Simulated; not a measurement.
Zincblende alloy of AlP and GaP (30 of 32 Al sites exchanged), 64 atoms

PAW, plane waves. PBEsol relaxation of volume and atoms (shape held) at the single k point (¼, ¼, ¼) without its symmetry partners; single points on the relaxed atoms at the Γ point alone, onto which points of the small cell's zone fold. Arrangement: random. No spin–orbit coupling unless named.

Relaxed structure:

```cif
data_structure
_symmetry_space_group_name_H-M 'P 1'
_symmetry_Int_Tables_number 1
_cell_length_a 10.8813
_cell_length_b 10.8813
_cell_length_c 10.8813
_cell_angle_alpha 90.000
_cell_angle_beta 90.000
_cell_angle_gamma 90.000
_cell_volume 1288.39
loop_
_atom_site_label
_atom_site_type_symbol
_atom_site_fract_x
_atom_site_fract_y
_atom_site_fract_z
_atom_site_occupancy
Ga1 Ga 0.99979 0.99982 0.00061 1
Ga2 Ga 0.99949 0.00022 0.50048 1
Ga3 Ga 0.99969 0.50003 0.00081 1
Ga4 Ga 0.99943 0.49978 0.50025 1
Ga5 Ga 0.49968 0.99987 0.00039 1
Ga6 Ga 0.49999 0.99990 0.50065 1
Ga7 Ga 0.49998 0.50002 0.00054 1
Ga8 Ga 0.50048 0.49960 0.50038 1
Ga9 Ga 0.24986 0.24954 0.00084 1
Ga10 Ga 0.24995 0.24949 0.50041 1
Ga11 Ga 0.24991 0.74983 0.00067 1
Ga12 Ga 0.74971 0.24982 0.00050 1
Ga13 Ga 0.74976 0.24989 0.50065 1
Ga14 Ga 0.74970 0.75004 0.00041 1
Ga15 Ga 0.74968 0.74989 0.50056 1
Ga16 Ga 0.24988 0.00015 0.25032 1
Ga17 Ga 0.24977 0.99987 0.75059 1
Ga18 Ga 0.25010 0.49947 0.25035 1
Ga19 Ga 0.74978 0.99991 0.25052 1
Ga20 Ga 0.74965 0.99993 0.75051 1
Ga21 Ga 0.74988 0.50016 0.25045 1
Ga22 Ga 0.74974 0.49986 0.75045 1
Ga23 Ga 0.99976 0.25011 0.25056 1
Ga24 Ga 0.99965 0.24969 0.75089 1
Ga25 Ga 0.99963 0.75011 0.25030 1
Ga26 Ga 0.99909 0.75029 0.75094 1
Ga27 Ga 0.49993 0.24994 0.25060 1
Ga28 Ga 0.49981 0.24963 0.75059 1
Ga29 Ga 0.49989 0.75001 0.25019 1
Ga30 Ga 0.49989 0.74991 0.75074 1
P1 P 0.12456 0.12482 0.12557 1
P2 P 0.12459 0.12477 0.62552 1
P3 P 0.12482 0.62468 0.12562 1
P4 P 0.12390 0.62522 0.62560 1
P5 P 0.62460 0.12474 0.12540 1
P6 P 0.62472 0.12485 0.62547 1
P7 P 0.62478 0.62490 0.12530 1
P8 P 0.62474 0.62480 0.62552 1
P9 P 0.37492 0.37458 0.12532 1
P10 P 0.37511 0.37454 0.62508 1
P11 P 0.37455 0.87489 0.12536 1
P12 P 0.37476 0.87482 0.62546 1
P13 P 0.87451 0.37490 0.12544 1
P14 P 0.87475 0.37462 0.62545 1
P15 P 0.87455 0.87478 0.12523 1
P16 P 0.87442 0.87496 0.62530 1
P17 P 0.37479 0.12467 0.37531 1
P18 P 0.37443 0.12471 0.87544 1
P19 P 0.37534 0.62435 0.37507 1
P20 P 0.37466 0.62467 0.87543 1
P21 P 0.87451 0.12502 0.37533 1
P22 P 0.87455 0.12462 0.87548 1
P23 P 0.87469 0.62493 0.37534 1
P24 P 0.87448 0.62471 0.87556 1
P25 P 0.12485 0.37466 0.37548 1
P26 P 0.12448 0.37443 0.87616 1
P27 P 0.12445 0.87544 0.37506 1
P28 P 0.12470 0.87476 0.87553 1
P29 P 0.62513 0.37472 0.37527 1
P30 P 0.62468 0.37469 0.87541 1
P31 P 0.62469 0.87476 0.37535 1
P32 P 0.62468 0.87486 0.87540 1
Al1 Al 0.24964 0.74965 0.49997 1
Al2 Al 0.24931 0.49943 0.75017 1
```

(1) What are the mean bond lengths by pair (pairs within 1.2 times the sum of covalent radii, less contacts 15 % beyond the pair's median; cation–cation pairs of compounds aside; long ionic contacts are cut short by that bound)?

(2) What gap lies between the top filled and the lowest empty level in the single points?

## Answers

(1) Al–P 2.361 ± 0.000 Å (standard deviation, 8 bonds); Ga–P 2.356 ± 0.002 Å (standard deviation, 120 bonds).

(2) HSE06 2.27 eV (27 s on NVIDIA GB300). An indirect band minimum needn't fold onto Γ of this cell; where it doesn't, these gaps are too wide.
